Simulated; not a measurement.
# AgI: the cost of one run

Method: DFT PBE, scalar-relativistic, plane waves, PAW.

1 further run of the same task is left out (it didn't finish).

## 1. The structure to begin with

Symmetry: F-43m, No. 216, cubic system. The conventional cell has a = 6.564 Å, b = 6.564 Å, c = 6.564 Å, α = 90.00°, β = 90.00°, γ = 90.00°. Around Ag (site symmetry -43m) lie 4 I at 2.84 Å. I (site symmetry -43m) is surrounded by 4 Ag at 2.84 Å.

Structure file:

```cif
data_structure
_symmetry_space_group_name_H-M 'P 1'
_symmetry_Int_Tables_number 1
_cell_length_a 4.6416
_cell_length_b 4.6416
_cell_length_c 4.6416
_cell_angle_alpha 60.000
_cell_angle_beta 60.000
_cell_angle_gamma 60.000
_cell_volume 70.71
loop_
_atom_site_label
_atom_site_type_symbol
_atom_site_fract_x
_atom_site_fract_y
_atom_site_fract_z
_atom_site_occupancy
Ag1 Ag 0.00000 0.00000 0.00000 1
I1 I 0.75000 0.75000 0.75000 1
```

This is candidate A: structure listed in a database for this formula (F-43m, No. 216).

(A quick probe on a coarse mesh, which set the mesh and smearing, is not shown.)

## 3. The relaxation (candidate A)

input.yaml

```yaml
crystal:
  lattice:
    - [0.0, 3.2820957782, 3.2820957782]
    - [3.2820957782, 0.0, 3.2820957782]
    - [3.2820957782, 3.2820957782, 0.0]
  atoms:
    - { symbol: Ag, position: [0.0, 0.0, 0.0] }
    - { symbol: I, position: [0.75, 0.75, 0.75] }
basis:
  ecutwfc: 420
kpoints:
  mp_grid: { grid: [8, 8, 8] }
hamiltonian:
  xc: pbe
scf:
  occupations: { method: gaussian, width: 0.02 }
output:
  forces: true
  stress: true
  eigenvalues: true
relax:
  adjacent_minimum: "off"
  f_tol: 0.01
  max_steps: 80
  cell: { stress_tol: 0.05 }
```

Launch:

```bash
> dft run input.yaml --threads 1 --pin off --max-ram 2560MiB --backend cpu --events-out ev --progress --plain --runs-dir out
```

Q: Estimate wall time and peak memory on 1 thread of Arm Neoverse V1, shared host.

About 20 s, with a peak of 0.37 GiB.
